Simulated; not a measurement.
Computed with DFT PBE, scalar-relativistic, plane waves, PAW. Settings: cutoff 420 eV, Γ-centred meshes spaced at most about 0.3 Å⁻¹, and about 0.25 Å⁻¹ or finer for metals (2π included), Gaussian smearing. No spin polarisation.

All energies are static (0 K, no zero-point motion).

Two relaxed structures of B₂Ru₃:

1.

```xyz
10
Lattice="2.8210 0.0000 0.0000 -1.4105 2.4430 0.0000 0.0000 0.0000 15.9691" Properties=species:S:1:pos:R:3 pbc="T T T"
B     0.0000    0.0000    5.4598
B     0.0000    0.0000    2.5248
B     0.0000    0.0000   13.4443
B     0.0000    0.0000   10.5094
Ru    0.0000    1.6287    6.8625
Ru    0.0000    1.6287    3.9923
Ru    0.0000    1.6287    1.1221
Ru    1.4105    0.8143   11.9768
Ru    1.4105    0.8143   14.8470
Ru    1.4105    0.8143    9.1066
```

2.

```xyz
5
Lattice="-1.4492 2.5029 3.7562 1.4492 -2.5029 3.7562 1.4492 2.5029 -3.7562" Properties=species:S:1:pos:R:3 pbc="T T T"
B     1.4492    1.5958    0.0000
B     0.0000    0.9071    3.7562
Ru    0.0000    0.0000    0.0000
Ru    0.0000    2.5029    1.3730
Ru    1.4492    0.0000    2.3832
```

Question: Which form is favoured at zero pressure, and by what margin per atom?

Answer: Cell 1 is lower, by 43 meV/atom. Cell 1 has space group P6_3/mmc (No. 194), 11.0 Å³/atom and no gap on its mesh; cell 2 has space group Immm (No. 71), 10.9 Å³/atom and no gap. Counting B atoms around Ru (those within 1.25 times the shortest such distance or 1.15 times the sum of covalent radii, 1.27 where that leaves under three; a slash parts the counts of unlike sites), cell 1 has Ru 3/6 and cell 2 has Ru 4. Cell 2 holds B–B pairs (shortest 1.81 Å); in cell 1 the shortest B–B distance is 2.82 Å. In cell 1, around B lie 6 Ru at 2.15–2.19 Å; around Ru on a site of symmetry 3m lie 3 B at 2.15 Å; around Ru on a site of symmetry -6m2 lie 6 B at 2.19 Å. In cell 2, B is surrounded by 1 B at 1.81 Å and 6 Ru at 2.16–2.19 Å; around Ru on a site of symmetry mmm lie 4 B at 2.16 Å; Ru on a site of symmetry mm2 is surrounded by 4 B at 2.19 Å. Both come from invented guesses. The lowest form computed isn't among them: it has space group P6_3/mmc (No. 194), 11.0 Å³/atom and lies 82 meV/atom below the best shown.

Cells relaxed within their symmetry can be saddle points. Some candidate types were left out of the draw beforehand, so a known form may be missing.
